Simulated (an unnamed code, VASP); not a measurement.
# Al26N26O (V_Al-O_N): VASP beside the unnamed code

Wanted: the spread between two codes on one cell, functional and k mesh. Of the first pair: The structure shown is the start of the unnamed-code relaxation below; VASP solves that cell, so the two are compared at the walk's first step.

Calculated with the unnamed code; plane waves, with VASP 6.6.1 beside it; r2SCAN.

**1. The structure**

The cell holds 53 atoms: 26 Al, 26 N and 1 O. Cell: a = 9.269 Å, b = 9.269 Å, c = 9.269 Å, α = 60.0°, β = 60.0°, γ = 60.0°. It derives from AlN (AlN (F-43m)). Nearest the centre at fractional (0.375, 0.542, 0.708): O53 at 0.92 Å, Al13 at 2.35 Å, N42 at 2.37 Å, Al23 at 2.38 Å, N43 at 2.39 Å, N35 at 2.41 Å, Al15 at 2.43 Å, Al16 at 3.18 Å. The cell carries charge −3.

As a file:

```xyz
53
Lattice="0.0000 6.5542 6.5542 6.5542 0.0000 6.5542 6.5542 6.5542 0.0000" Properties=species:S:1:pos:R:3 pbc="T T T"
Al    0.0074    0.0358    0.0341
Al    2.1665    2.2057    0.0415
Al   10.8909   10.8873   13.0980
Al    8.7238    6.5636    2.2315
Al    4.3910    2.2091    2.2227
Al    6.6021   10.9242    8.7246
Al   10.8756    6.5559    4.3556
Al    6.5446    2.2237    4.3993
Al    8.7403   10.9450   10.8785
Al    6.5448    8.6898    2.1853
Al    8.7126    4.3348    8.7143
Al    4.4042    6.5289    2.2103
Al    8.7215    8.6922    4.3654
Al    4.3837    4.3592    4.4163
Al    6.5084    6.5396    4.3558
Al   10.8858    8.7164    6.5306
Al    6.5950    4.3450    6.5389
Al    6.5262    4.3891   10.8872
Al    8.7230    6.5640   10.8773
Al    4.4099    8.7673    4.3772
Al    8.7144   10.9572    6.5820
Al    4.3731    6.5520    6.5044
Al    6.5807    8.7487    6.5954
Al   10.8957   10.9021    8.7743
Al    6.5285    6.5475    8.7813
Al    8.6971    8.7201    8.7589
N     1.0600    1.1269    1.1085
N     3.3056    3.2579    1.1287
N     5.4630    5.4268    1.1281
N     3.2303    1.0748    3.2758
N     5.4854    3.3049    3.3113
N     7.6373    5.4678    3.3259
N     5.4454    1.0948    5.4147
N     7.6053    3.3049    5.4668
N     9.8708    5.4691    5.4320
N     1.0472    3.2921    3.2925
N     3.2538    5.4400    3.2386
N     5.4874    7.6055    3.2646
N     3.2853    3.3233    5.4446
N     5.4939    5.4599    5.5001
N     5.4425    3.2605    7.6896
N     7.6525    5.4330    7.6061
N     9.8729    7.6328    7.6225
N     1.0596    5.4493    5.4974
N     3.2748    7.6624    5.5092
N     5.4740    9.8028    5.5011
N     3.2782    5.4864    7.6901
N     5.4678    7.6419    7.5971
N     7.6891    9.8421    7.6226
N     5.4828    5.4204    9.8499
N     7.6216    7.6852    9.8509
N     9.8061    9.8719    9.8460
O     7.6962    7.6504    5.4658
```

**2. The unnamed code: relaxation, r2SCAN**

The unnamed code runs on its PAW soft_1 files.

The two programs are compared at the cell with which this relaxation starts, whose forces are those of its first step.

input.yaml reads:

```yaml
crystal:
  lattice:
    - [0.0, 2.18472995, 2.18472995]
    - [2.18472995, 0.0, 2.18472995]
    - [2.18472995, 2.18472995, 0.0]
  atoms:
    - { symbol: Al, position: [0.0, 0.0, 0.0] }
    - { symbol: "N", position: [0.25, 0.25, 0.25] }
  supercell: [3, 3, 3]
  defects: [{ vacancy: 34 }, { substitution: { at: 29, symbol: O } }]
total_charge: -3
basis:
  ecutwfc: 500
  xc_grid: 2
hamiltonian:
  xc: r2scan
  pseudopotentials: { kind: paw, paw: { folder: soft_1 } }
kpoints:
  mp_grid: { grid: [1, 1, 1], shift: [0.25, 0.25, 0.25] }
magnetization:
  spin_polarized: true
  initial_magnetization: 1
  spin_locking: { lock_magnetization: hard }
scf:
  occupations: { method: fixed }
  max_iter: 80
output:
  forces: true
  charged_corrections:
    epsilon: 4.64
    static_epsilon: 8.51
    defect_position: [0.375, 0.541667, 0.708333]
relax:
  f_tol: 0.02
  max_steps: 80
  random_displacement: { amplitude: 0.05, seed: 5152 }
checkpoint:
  write: "../qm3_M1.relax.run"
  compress: false
  write_wavefunctions: true
  write_every: 100000
```

On the command line:

```bash
$ dft run input.yaml --threads 4 --pin off --max-ram 7536MiB --backend cpu --events-out ev --progress --plain --runs-dir out
```

Numbers of over 12 decimals in the logs are rounded to 6 here.

The log of the run:

```text
Warning: This run holds its total moment fixed (magnetization.spin_locking.lock_magnetization: hard) and mixes its density by anderson or broyden (scf.mixing.algorithm, typed or taken by auto). Slabs with a fixed moment have converged under broyden above another state at the same moment, at the default mixing steps and at smaller ones, and under scf.lower_state_search: standard, light or off a state that such a mixer [...]
Engine: dft, aarch64-unknown-linux-gnu
Pseudopotentials: kind: paw
Pseudopotential: Al, paw, valence charge 3, recommended cutoff 500 eV (meta_gga), soft_1/Al.paw
Pseudopotential: N, paw, valence charge 5, recommended cutoff 500 eV (meta_gga), soft_1/N.paw
Pseudopotential: O, paw, valence charge 6, recommended cutoff 500 eV (meta_gga), soft_1/O.paw
Functional definition: r2SCAN
  parameter k0 = 0.174
  parameter k1 = 0.065
  parameter a1 = 4.9479
  exchange = r2scan_x(k0 = k0, k1 = k1, a1 = a1)
  correlation = r2scan_c
Crystal: 53 atoms, lattice volume = 563.102 Å³
Basis set: ecut = 500 eV, 14331 PW (Γ), exchange–correlation on 144×144×144 points (8 copies of the dense FFT grid, shifted against one another)
Bands: 162, of which v1, the nominal top of the filled ones, is band 109 counted from 1 (108 counted from 0)
Symmetry: 1 space group operations
k-points: 1
Non-local potential: Al, projectors of the file, l = 0: 2, l = 1: 2, l = 2: 1
Non-local potential: N, projectors of the file, l = 0: 2, l = 1: 2, l = 2: 1
Non-local potential: O, projectors of the file, l = 0: 2, l = 1: 2, l = 2: 1
PAW form: soft (Blöchl's): semilocal exchange-correlation on the pseudo side does not see the compensation charge
PAW frozen core: Al, regenerated for the run's functional (the file was generated under x = pbe(κ = 0.804, μ = 0.219515), c = pbe(β = 0.066725))
PAW frozen core: N, regenerated for the run's functional (the file was generated under x = pbe(κ = 0.804, μ = 0.219515), c = pbe(β = 0.066725))
PAW frozen core: O, regenerated for the run's functional (the file was generated under x = pbe(κ = 0.804, μ = 0.219515), c = pbe(β = 0.066725))
PAW one-centre angular grid: Al, 302 points (default); XC on 160 Gauss nodes
PAW one-centre angular grid: N, 302 points (default); XC on 160 Gauss nodes
PAW one-centre angular grid: O, 302 points (default); XC on 160 Gauss nodes
Initial density: superposition of atomic densities (chi_scale 0.1, normalization cell, long waves kept (reshape's long-wave potential 0.28 eV rms))
Starting moments: Σ|m| = 1 μB on 53 of 53 sites
Initial wavefunctions: pseudopotential atomic-orbital guess
Functional: x = r2scan, c = r2scan; τ floored in thin density (d = 2e-4 eV/Å³)
SCF iter   1: F=—  HF=-24693.661581 eV  |F-HF|=—  |Δ(HF+E_count)|=         —  Δρ=6.14e-2 (↑6.11e-2 ↓6.14e-2)  dr2=1.08e2  dr2_τ=3.32e0  dr2_m=4.46e-3  M=1.000 μB ∫|m|=1.001 μB  β_m=1.20  ethr=3.10e-3  ⟨swp⟩=5.0  Hψ=1074  notcnv=0  defer=100
preconditioner: auto → Resta (q_TF=auto, 2.327 Å⁻¹)  ε∞=3.3  [insulator: Δε(μ)=0.615 eV  Ē_g=15.067 eV  n_scr=112 (ndim 8)  ℏωp=23.1 eV  f_vac=0.000  ε∞_Penn≈3.3]
spin=Collinear: Resta preconditioning applied to the charge; magnetization (m = ρ↑ − ρ↓) channel mixes plain (no charge-response kernel on spin).
SCF iter   2: F=—  HF=-24674.143058 eV  |F-HF|=—  |Δ(HF+E_count)|=    1.95e1  Δρ=3.25e-2 (↑3.25e-2 ↓3.25e-2)  dr2=3.02e1  dr2_τ=2.42e-1  dr2_m=2.26e-3  M=1.000 μB ∫|m|=1.070 μB  β_m=1.20  ethr=3.10e-3  ⟨swp⟩=3.0  Hψ=574  notcnv=0  defer=101  κ⁻¹=1.0e0(r=1)
SCF iter   3: F=—  HF=-24671.192895 eV  |F-HF|=—  |Δ(HF+E_count)|=    2.95e0  Δρ=1.76e-2 (↑1.76e-2 ↓1.72e-2)  dr2=4.38e0  dr2_τ=4.55e-2  dr2_m=4.40e-3  M=1.000 μB ∫|m|=1.129 μB  β_m=1.20  ethr=3.10e-3  ⟨swp⟩=2.5  Hψ=511  notcnv=0  defer=101  κ⁻¹=6.5e-2(r=2)
SCF iter   4: F=—  HF=-24671.606171 eV  |F-HF|=—  |Δ(HF+E_count)|=   4.13e-1  Δρ=1.14e-2 (↑1.14e-2 ↓1.13e-2)  dr2=1.55e0  dr2_τ=2.08e-2  dr2_m=1.05e-3  M=1.000 μB ∫|m|=1.169 μB  β_m=1.20  ethr=2.02e-3  ⟨swp⟩=2.5  Hψ=375  notcnv=0  defer=102  κ⁻¹=8.3e-3(r=3)
SCF iter   5: F=—  HF=-24671.714921 eV  |F-HF|=—  |Δ(HF+E_count)|=   1.09e-1  Δρ=2.34e-3 (↑1.83e-3 ↓2.34e-3)  dr2=8.95e-2  dr2_τ=1.17e-3  dr2_m=1.89e-3  M=1.000 μB ∫|m|=1.194 μB  β_m=1.20  ethr=7.14e-4  ⟨swp⟩=2.5  Hψ=508  notcnv=0  defer=102  κ⁻¹=6.2e-4(r=4)
[...]
atom  43  N     -0.00084566     0.00054925    -0.00268362
  atom  44  Al     0.00323362     0.00272210    -0.00245015
  atom  45  N     -0.00066090    -0.00168126    -0.00148221
  atom  46  Al    -0.00218403     0.00134728    -0.00772259
  atom  47  N      0.00258319     0.00154294    -0.00074931
  atom  48  Al     0.00169260    -0.00170187     0.00214709
  atom  49  N      0.00005360    -0.00345330     0.00062953
  atom  50  Al     0.00360582    -0.00664192    -0.00155732
  atom  51  N      0.00051698    -0.00004537    -0.00182432
  atom  52  Al     0.00471810    -0.00469470    -0.00273775
  atom  53  N      0.00348454     0.00261278    -0.00089199
  max |Σ_I F_I| component: 1.52e-2 eV/Å
--- Charged-cell corrections in eV (Makov–Payne, q = -3.000 e, ε = 8.510) ---
  F (periodic)     = -24674.900056  (uncorrected; the corrections below are reported, never added to it)
  E_corr1          = +2.663250  (monopole, q²α_M/2εL)
  F Makov-Payne    = -24672.236806  (F + E_corr1; no measured alignment; for a localised charge, not one spread in a band: unchecked)
  no potential alignment in this run, which stands beside a crystal: run the host's input off dft write-host-input, and read the two finished runs by dft place-levels (neither reads a slab, a wire or a sheet, whose cell leaves a vacuum)
--- Band table (eV) ---
  k-point 0 ↑: bands = [... 105 lower, 6.8924, 7.8326, 8.0428, 10.3049, 11.4794, 11.5202, 11.6151, 11.9573, ... 49 higher]
  k-point 0 ↓: bands = [... 105 lower, 6.9038, 7.8380, 8.0456, 11.4616, 11.5119, 11.5468, 11.6655, 12.2937, ... 49 higher]
--- Relaxed structure (9 steps of the walk, 7 accepted, 0 SCFs on fresh bases) ---
  F+E_penalty+E_count = -24674.90005650 eV   max|allowed force component| = 8.009e-3 eV/Å
  atoms:
    - { symbol: Al, position: [0.00094201, -0.00144582, -0.000560373] }
    - { symbol: N, position: [0.079700, 0.080106, 0.086929] }
    - { symbol: Al, position: [0.000863648, -0.00158367, 0.333786] }
    - { symbol: N, position: [0.083791, 0.085370, 0.415235] }
    - { symbol: Al, position: [0.00440342, -0.0074566, 0.667771] }
    - { symbol: N, position: [0.083672, 0.085598, 0.749026] }
    - { symbol: Al, position: [0.016460, 0.330150, -0.00701737] }
    - { symbol: N, position: [0.079932, 0.422550, 0.087029] }
    - { symbol: Al, position: [7.271960319196746e-5, 0.334876, 0.332896] }
    - { symbol: N, position: [0.084572, 0.417311, 0.415815] }
    - { symbol: Al, position: [0.000111396, 0.334903, 0.664909] }
    - { symbol: N, position: [0.080146, 0.422808, 0.743468] }
    - { symbol: Al, position: [0.000527986, 0.671115, -0.00579644] }
    - { symbol: N, position: [0.083421, 0.750624, 0.083536] }
    - { symbol: Al, position: [0.00054975, 0.668159, 0.331875] }
    - { symbol: N, position: [0.083385, 0.750487, 0.415623] }
    - { symbol: Al, position: [0.000432305, 0.671400, 0.666734] }
    - { symbol: N, position: [0.060186, 0.757026, 0.758010] }
    - { symbol: Al, position: [0.331307, 0.010638, -0.00489851] }
    - { symbol: N, position: [0.420917, 0.083041, 0.084605] }
    - { symbol: Al, position: [0.337334, -0.0077845, 0.335607] }
    - { symbol: N, position: [0.417175, 0.085340, 0.415183] }
    - { symbol: Al, position: [0.337216, -0.00757721, 0.667041] }
    - { symbol: N, position: [0.420837, 0.083318, 0.744219] }
    - { symbol: Al, position: [0.329100, 0.330252, -0.006729] }
    - { symbol: N, position: [0.416078, 0.415584, 0.080087] }
    - { symbol: Al, position: [0.334661, 0.333806, 0.331959] }
    - { symbol: N, position: [0.416332, 0.415938, 0.420772] }
    - { symbol: Al, position: [0.329162, 0.330302, 0.679107] }
    - { symbol: O, position: [0.435988, 0.389814, 0.752879] }
    - { symbol: Al, position: [0.335322, 0.669949, -0.00752109] }
    - { symbol: N, position: [0.414833, 0.752383, 0.082812] }
    - { symbol: Al, position: [0.335658, 0.670059, 0.334354] }
    - { symbol: N, position: [0.424190, 0.756226, 0.396064] }
    - { symbol: N, position: [0.424562, 0.756601, 0.756865] }
    - { symbol: Al, position: [0.667665, -0.0021324, -7.231360015874655e-5] }
    - { symbol: N, position: [0.750854, 0.084276, 0.082146] }
    - { symbol: Al, position: [0.666486, -0.000736066, 0.333055] }
    - { symbol: N, position: [0.750662, 0.084168, 0.415647] }
    - { symbol: Al, position: [0.667600, -0.00216878, 0.666731] }
    - { symbol: N, position: [0.750072, 0.086090, 0.748416] }
    - { symbol: Al, position: [0.666446, 0.334616, -0.00121661] }
    - { symbol: N, position: [0.754098, 0.416148, 0.081555] }
    - { symbol: Al, position: [0.666374, 0.334863, 0.332444] }
    - { symbol: N, position: [0.750230, 0.416811, 0.417432] }
    - { symbol: Al, position: [0.670004, 0.333383, 0.664558] }
    - { symbol: N, position: [0.750237, 0.416525, 0.749063] }
    - { symbol: Al, position: [0.665371, 0.669303, -0.00120316] }
    - { symbol: N, position: [0.750942, 0.749556, 0.084459] }
    - { symbol: Al, position: [0.659861, 0.670111, 0.334647] }
    - { symbol: N, position: [0.751837, 0.750086, 0.415512] }
    - { symbol: Al, position: [0.659934, 0.670079, 0.667610] }
    - { symbol: N, position: [0.750568, 0.749608, 0.748332] }
```

It took 3.1 min on 4 threads of Arm Neoverse V1, shared host; peak memory 1.8 GiB.

The column dr2 measures how far the density is from self-consistency, as an energy; F and HF (Harris–Foulkes) agree once it is small.

**3. VASP: single point, r2SCAN, start cell, pair 1**

The same cell, functional and mesh now go to VASP, with its own data sets.

Lines of VASP's logs that name or quote its potential files are left out.

INCAR reads:

```
SYSTEM = Al26N26O
PREC = Accurate
ENCUT = 580
EDIFF = 1E-06
NELM = 200
ISMEAR = 0
SIGMA = 0.01
LREAL = Auto
ALGO = Normal
METAGGA = R2SCAN
LASPH = .TRUE.
NELECT = 217
NBANDS = 152
ISPIN = 2
MAGMOM = 0 0 0 0.01 0 0 0 0 0 0.01 0 0 0.01 0 0.01 0 0 0 0 0 0 0 0 0 0 0 0.02 -0 0 0.03 0 0.03 0 0 -0 0.02 0 0.03 0 -0 -0 0 0 0 0 -0 -0 0 0 0 0 0 0.03
LORBIT = 11
LWAVE = .FALSE.
LCHARG = .FALSE.
ISIF = 2
ISYM = 0
NUPDOWN = 1
GGA_COMPAT = .FALSE.
LMIXTAU = .TRUE.
NCORE = 2
```

POSCAR reads:

```
Al26N26O
1.0
    0.0000000000      6.5541898631      6.5541898631
    6.5541898631      0.0000000000      6.5541898631
    6.5541898631      6.5541898631      0.0000000000
Al N O
26 26 1
Direct
    0.0047726722      0.0004279705      0.0006945176
    0.0061646063      0.0001724088      0.3303741645
    0.9989319046      0.9994775098      0.6621932826
    0.0054315637      0.3350326350      0.9959974458
    0.0031160220      0.3360158991      0.3339326516
    0.9952930872      0.3358596632      0.6714503382
    0.0027360361      0.6618130678      0.9975294429
    0.0059819750      0.6652361453      0.3332945865
    0.9980770316      0.6616975691      0.6718529051
    0.3303518124      0.0030703261      0.9954902893
    0.3308205202      0.9987538506      0.3305617544
    0.3306986134      0.0065285719      0.6654454007
    0.3307902342      0.3352563850      0.9954192661
    0.3350306515      0.3387771100      0.3300655833
    0.3346757640      0.3299105679      0.6630962164
    0.3327043533      0.6636962906      0.9971898129
    0.3271855935      0.6704803480      0.3357521747
    0.6675218587      0.9935821206      0.0021471761
    0.6650939462      0.9944986336      0.3364031324
    0.6663410873      0.0015056018      0.6713267531
    0.6732176046      0.3310213841      0.9985706853
    0.6624214572      0.3299776243      0.3372506818
    0.6685396047      0.3377519642      0.6662932553
    0.6698587608      0.6688741998      0.9935214724
    0.6713461300      0.6684473736      0.3276270668
    0.6699430581      0.6664321741      0.6605206884
    0.0896685193      0.0794640544      0.0822625696
    0.0824701468      0.0897419837      0.4146030336
    0.0832999213      0.0888134937      0.7446950122
    0.0854586168      0.4143409112      0.0785218327
    0.0862674887      0.4189539146      0.4179754565
    0.0882118938      0.4192306841      0.7460274423
    0.0811757076      0.7449639241      0.0858566828
    0.0889778923      0.7451074964      0.4152616962
    0.0786055196      0.7501846304      0.7558416225
    0.4224317662      0.0799165131      0.0798647905
    0.4138410020      0.0802881075      0.4161592137
    0.4106250439      0.0874679422      0.7497739008
    0.4182558878      0.4124516617      0.0887970157
    0.4169910480      0.4221810106      0.4160536324
    0.4201599370      0.7530743087      0.0773131402
    0.4109282087      0.7495696040      0.4180111589
    0.4106075741      0.7523837580      0.7539647315
    0.7542588181      0.0845089190      0.0771585063
    0.7549952173      0.0855674022      0.4140822980
    0.7498922220      0.0894307324      0.7457664642
    0.7551155983      0.4181892892      0.0819733653
    0.7454198920      0.4137056687      0.4205325994
    0.7457573098      0.4172573662      0.7558990666
    0.7466607014      0.7561750733      0.0803510443
    0.7563480924      0.7466437656      0.4162097921
    0.7561409730      0.7460968636      0.7500531115
    0.4134712385      0.4204695100      0.7537792013
```

KPOINTS reads:

```
Points of the shifted mesh
1
Reciprocal
 0.2500000000  0.2500000000  0.2500000000 1
```

PAW data sets: Al, N and O (PBE family, release 64).

On the command line:

```bash
$ mpirun -np 8 vasp_std
```

The log of the run:

```text
[banner, memory and clock lines left out]
running    8 mpi-ranks, on    1 nodes
[...]
|                                                                             |
|               ----> ADVICE to this user running VASP <----                  |
|                                                                             |
|     You enforced a specific xc type in the INCAR file but a different       |
|     [... a line on the potential file left out ...]
|     I HOPE YOU KNOW WHAT YOU ARE DOING!                                     |
|                                                                             |

 LDA part: xc-table for (None), standard interpolation
 POSCAR, INCAR and KPOINTS ok, starting setup
[...]
entering main loop
       N       E                     dE             d eps       ncg     rms          rms(c)
DAV:   1     0.886294318423E+03    0.88629E+03   -0.11126E+05   608   0.145E+03
DAV:   2    -0.486722760151E+03   -0.13730E+04   -0.13049E+04   744   0.292E+02
DAV:   3    -0.595760290641E+03   -0.10904E+03   -0.10803E+03   736   0.891E+01
DAV:   4    -0.597467758914E+03   -0.17075E+01   -0.17024E+01   712   0.116E+01
DAV:   5    -0.597502671197E+03   -0.34912E-01   -0.34883E-01   784   0.154E+00BRMIX: very serious problems
 the old and the new charge density differ
 old charge density:   214.00000 new  217.00000
    0.469E+01
DAV:   6    -0.490952706708E+03    0.10655E+03   -0.23526E+02   704   0.334E+01    0.205E+01
DAV:   7    -0.470343890916E+03    0.20609E+02   -0.10980E+01   704   0.998E+00    0.119E+01
DAV:   8    -0.492805185185E+03   -0.22461E+02   -0.17747E+01   688   0.115E+01    0.711E+00
DAV:   9    -0.469737982858E+03    0.23067E+02   -0.10533E+01   640   0.990E+00    0.138E+00
[...]
DAV:  22    -0.474042996324E+03   -0.10602E-05   -0.27845E-06   552   0.589E-03    0.322E-03
DAV:  23    -0.474042997519E+03   -0.11952E-05   -0.18274E-06   480   0.518E-03    0.178E-03
DAV:  24    -0.474042997276E+03    0.24272E-06   -0.40626E-07   376   0.197E-03
   1 F= -.47404300E+03 E0= -.47404300E+03  d E =-.306184E-21  mag=     1.0000
```

OUTCAR, selected parts (step 3):

```text
  FREE ENERGIE OF THE ION-ELECTRON SYSTEM (eV)
  ---------------------------------------------------
  free  energy   TOTEN  =      -474.0429972764 eV

  energy  without entropy=     -474.0429972764  energy(sigma->0) =     -474.04299728

 magnetization (x)
# of ion       s       p       d       tot
------------------------------------------
    1        0.001   0.004   0.000   0.006
    2        0.002   0.005   0.000   0.007
    3        0.000   0.002   0.000   0.002
    4        0.001   0.008   0.000   0.009
    5        0.003   0.010   0.000   0.013
    6        0.002   0.005   0.000   0.007
    7        0.001   0.005   0.000   0.005
    8       -0.000   0.002   0.000   0.001
    9        0.002   0.003   0.000   0.005
   10       -0.000   0.003   0.000   0.003
   11        0.000   0.002   0.000   0.002
   12        0.000   0.002   0.000   0.002
   13        0.003   0.007   0.000   0.010
[...]
--------------------------------------------------
tot          0.112   0.102   0.000   0.214
```

The run ends at a pressure of 8.61 GPa, with forces up to 3.4 eV/Å.

**4. Comparison**

Known differences besides the potentials themselves: VASP starts from the moments at which the unnamed code ended; VASP keeps PBE cores, the unnamed code makes them for the functional; fixed occupations in the unnamed code, narrow Gaussian smearing in VASP; the cutoff is 500 eV in the unnamed code and 580 eV in VASP (PREC = Accurate, projectors in real space). Total energies have different zeros and are not compared.

Forces on 8 of the 53 atoms, those with the largest forces and the largest differences (eV/Å; atoms numbered as in POSCAR):

```csv
atom,"unnamed code x, y, z","VASP x, y, z"
Al9,"0.917, 0.984, 2.804","0.908, 0.984, 2.812"
Al12,"-2.397, 0.821, -2.209","-2.398, 0.808, -2.209"
Al17,"0.113, 1.596, 2.416","0.089, 1.602, 2.411"
Al18,"0.356, -0.646, 1.167","0.369, -0.653, 1.187"
Al26,"2.444, -1.289, -1.665","2.449, -1.283, -1.667"
N42,"-1.520, -0.866, 2.224","-1.526, -0.867, 2.239"
N43,"0.510, 1.508, 2.319","0.510, 1.511, 2.337"
O53,"-2.274, 1.451, -0.993","-2.312, 1.463, -1.004"
```

The forces differ by 8.3 meV/Å r.m.s., which is 0.8 % of the r.m.s. force of 0.986 eV/Å (both taken over all components). At the cell compared the moments add up to 1.19 μB in the unnamed code and 0.24 μB in VASP, so unlike magnetic states are compared. The cell carries a charge of -3 e against a uniform background, so its pressure also hangs on how the neutralising background is counted, and in a defect's cell a gap may be the spacing between its levels.

(Continued in part 2 of 2.)

[Lines on the potential files, build, host, timing and source positions are cut from VASP's logs without a mark.]

[Logs are printed without paths, hosts, clocks, repeated set-up lines and the standing remarks that a program may print on its own settings, such as how far it seeks lower states.]

[Hosts, paths, dates, database ids (printed as entryN), source tags and the programs' standing remarks are cut or masked in the printed files.]

[VASP runs that did not converge can be left out without a line of their own.]
